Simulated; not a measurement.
Cu Kα1 powder pattern (kinematic, no thermal factors).
| 2θ (°) | relative intensity |
| --- | --- |
| 22.56 | 4 |
| 28.96 | 10 |
| 35.35 | 100 |
| 36.28 | 50 |
| 43.15 | 1 |
| 46.07 | 18 |
| 51.55 | 63 |
| 54.12 | 2 |
| 55.33 | 14 |
| 57.48 | 9 |
| 60.00 | 16 |
| 60.84 | 1 |
| 63.65 | 2 |
| 66.91 | 2 |
| 67.98 | 15 |
| 74.77 | 8 |
| 74.77 | 4 |
| 77.03 | 5 |
| 78.27 | 5 |
| 81.38 | 3 |
| 86.06 | 12 |
| 87.70 | 14 |
| 89.46 | 8 |

The pattern is computed from a structure relaxed with the program, DFT PBE, scalar-relativistic, plane waves, PAW. No spin polarisation. Its elements are P, Si.

Q: Give the structure.

A: SiP.
Space group Pmma (No. 51). a = 3.318 Å, b = 4.948 Å, c = 3.937 Å, α = 90.00°, β = 90.00°, γ = 90.00°
```csv
atom,site,symmetry,x,y,z
Si,2e,mm2,0.7500,0.0000,0.7634
P,2f,mm2,0.2500,0.5000,0.3073
```

A pattern alone doesn't exclude other cells with like lines; this is the one computed.

The cell was found from a structure generator's guess, not taken from experiment.

Wall-clock times with 4 atoms in the input, where recorded: PBE single point, 83 s; PBE cell relaxation, 1.9 min. They ran on one thread of Arm Neoverse V2. This isn't a like-for-like benchmark. The hosts were shared with other jobs. The program was a development build.
